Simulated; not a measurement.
A relaxation computed with an electronic-structure code, from input to last step.

```yaml
crystal:
  lattice:
    - [6.0967443476, 0.0, 0.0]
    - [0.0, 6.0967443476, 0.0]
    - [0.0, 0.0, 6.0967443476]
  atoms:
    - { symbol: Be, position: [0.25, 0.25, 0.25] }
    - { symbol: Be, position: [0.25, 0.75, 0.75] }
    - { symbol: Be, position: [0.75, 0.75, 0.25] }
    - { symbol: Be, position: [0.75, 0.25, 0.75] }
    - { symbol: Sb, position: [0.0, 0.5, 0.5] }
    - { symbol: Sb, position: [0.0, 0.5, 0.0] }
    - { symbol: Sb, position: [0.5, 0.0, 0.5] }
    - { symbol: Sb, position: [0.0, 0.0, 0.5] }
    - { symbol: Sb, position: [0.5, 0.0, 0.0] }
    - { symbol: Sb, position: [0.5, 0.5, 0.0] }
basis:
  ecutwfc: 420
kpoints:
  mp_grid: { grid: [4, 4, 4] }
hamiltonian:
  xc: pbe
scf:
  occupations: { method: gaussian, width: 0.1 }
  lower_state_search: "off"
output:
  forces: true
  stress: true
  eigenvalues: true
relax:
  adjacent_minimum: "off"
  f_tol: 0.04
  max_steps: 70
  cell: { stress_tol: 0.4 }
```

```bash
dft run input.yaml --threads 1 --pin off --max-ram 2560MiB --backend cpu --events-out ev --progress --plain --runs-dir out
```

Method: DFT PBE, scalar-relativistic, plane waves, PAW.

Of 5 frames 5 are shown, positions in Å and forces in eV/Å; the SCF threshold varies from step to step. Steps run on the plane waves of an earlier cell, with a Pulay correction in the pressure. The basis is chosen afresh for the last frame, the zero of the energies, and at times for earlier ones too; energy and pressure step there, also at an unchanged geometry. The mark taken_back stands on steps that the optimiser undid.

```xyz
10
Lattice="6.0967 0.0000 0.0000 0.0000 6.0967 0.0000 0.0000 0.0000 6.0967" Properties=species:S:1:pos:R:3:forces:R:3 pbc="T T T" step=1 free_energy_over_end_meV_per_atom=18.21 pressure_GPa=4.14
Be    1.5242    1.5242    1.5242    0.0000    0.0000    0.0000
Be    1.5242    4.5726    4.5726    0.0000    0.0000    0.0000
Be    4.5726    4.5726    1.5242    0.0000    0.0000    0.0000
Be    4.5726    1.5242    4.5726    0.0000    0.0000    0.0000
Sb    0.0000    3.0484    3.0484    0.0000    0.0000    0.0000
Sb    0.0000    3.0484    0.0000    0.0000    0.0000    0.0000
Sb    3.0484    0.0000    3.0484    0.0000    0.0000    0.0000
Sb    0.0000    0.0000    3.0484    0.0000    0.0000    0.0000
Sb    3.0484    0.0000    0.0000    0.0000    0.0000    0.0000
Sb    3.0484    3.0484    0.0000    0.0000    0.0000    0.0000
10
Lattice="6.3940 0.0000 0.0000 0.0000 6.3940 0.0000 0.0000 0.0000 6.3940" Properties=species:S:1:pos:R:3:forces:R:3 pbc="T T T" step=2 free_energy_over_end_meV_per_atom=26.00 pressure_GPa=-3.82 taken_back
Be    1.5985    1.5985    1.5985    0.0000    0.0000    0.0000
Be    1.5985    4.7955    4.7955    0.0000    0.0000    0.0000
Be    4.7955    4.7955    1.5985    0.0000    0.0000    0.0000
Be    4.7955    1.5985    4.7955    0.0000    0.0000    0.0000
Sb    0.0000    3.1970    3.1970    0.0000    0.0000    0.0000
Sb    0.0000    3.1970    0.0000    0.0000    0.0000    0.0000
Sb    3.1970    0.0000    3.1970    0.0000    0.0000    0.0000
Sb    0.0000    0.0000    3.1970    0.0000    0.0000    0.0000
Sb    3.1970    0.0000    0.0000    0.0000    0.0000    0.0000
Sb    3.1970    3.1970    0.0000    0.0000    0.0000    0.0000
10
Lattice="6.2443 0.0000 0.0000 0.0000 6.2443 0.0000 0.0000 0.0000 6.2443" Properties=species:S:1:pos:R:3:forces:R:3 pbc="T T T" step=3 free_energy_over_end_meV_per_atom=0.60 pressure_GPa=-0.45
Be    1.5611    1.5611    1.5611    0.0000    0.0000    0.0000
Be    1.5611    4.6832    4.6832    0.0000    0.0000    0.0000
Be    4.6832    4.6832    1.5611    0.0000    0.0000    0.0000
Be    4.6832    1.5611    4.6832    0.0000    0.0000    0.0000
Sb    0.0000    3.1222    3.1222    0.0000    0.0000    0.0000
Sb    0.0000    3.1222    0.0000    0.0000    0.0000    0.0000
Sb    3.1222    0.0000    3.1222    0.0000    0.0000    0.0000
Sb    0.0000    0.0000    3.1222    0.0000    0.0000    0.0000
Sb    3.1222    0.0000    0.0000    0.0000    0.0000    0.0000
Sb    3.1222    3.1222    0.0000    0.0000    0.0000    0.0000
10
Lattice="6.2292 0.0000 0.0000 0.0000 6.2292 0.0000 0.0000 0.0000 6.2292" Properties=species:S:1:pos:R:3:forces:R:3 pbc="T T T" step=4 free_energy_over_end_meV_per_atom=0.29 pressure_GPa=-0.04
Be    1.5573    1.5573    1.5573    0.0000    0.0000    0.0000
Be    1.5573    4.6719    4.6719    0.0000    0.0000    0.0000
Be    4.6719    4.6719    1.5573    0.0000    0.0000    0.0000
Be    4.6719    1.5573    4.6719    0.0000    0.0000    0.0000
Sb    0.0000    3.1146    3.1146    0.0000    0.0000    0.0000
Sb    0.0000    3.1146    0.0000    0.0000    0.0000    0.0000
Sb    3.1146    0.0000    3.1146    0.0000    0.0000    0.0000
Sb    0.0000    0.0000    3.1146    0.0000    0.0000    0.0000
Sb    3.1146    0.0000    0.0000    0.0000    0.0000    0.0000
Sb    3.1146    3.1146    0.0000    0.0000    0.0000    0.0000
10
Lattice="6.2292 0.0000 0.0000 0.0000 6.2292 0.0000 0.0000 0.0000 6.2292" Properties=species:S:1:pos:R:3:forces:R:3 pbc="T T T" step=5 free_energy_over_end_meV_per_atom=0.00 pressure_GPa=-0.05
Be    1.5573    1.5573    1.5573    0.0000    0.0000    0.0000
Be    1.5573    4.6719    4.6719    0.0000    0.0000    0.0000
Be    4.6719    4.6719    1.5573    0.0000    0.0000    0.0000
Be    4.6719    1.5573    4.6719    0.0000    0.0000    0.0000
Sb    0.0000    3.1146    3.1146    0.0000    0.0000    0.0000
Sb    0.0000    3.1146    0.0000    0.0000    0.0000    0.0000
Sb    3.1146    0.0000    3.1146    0.0000    0.0000    0.0000
Sb    0.0000    0.0000    3.1146    0.0000    0.0000    0.0000
Sb    3.1146    0.0000    0.0000    0.0000    0.0000    0.0000
Sb    3.1146    3.1146    0.0000    0.0000    0.0000    0.0000
```

The start puts this composition into another compound's structure type, which needn't suit it. At the end the space group is Pn-3m (tolerance 0.05 Å).

The run took 93 s on 1 thread of Intel(R) Xeon(R) Platinum 8259CL CPU @ 2.50GHz (Skylake/Cascade Lake), on a shared host, peak memory 0.57 GiB.

The k mesh is coarse.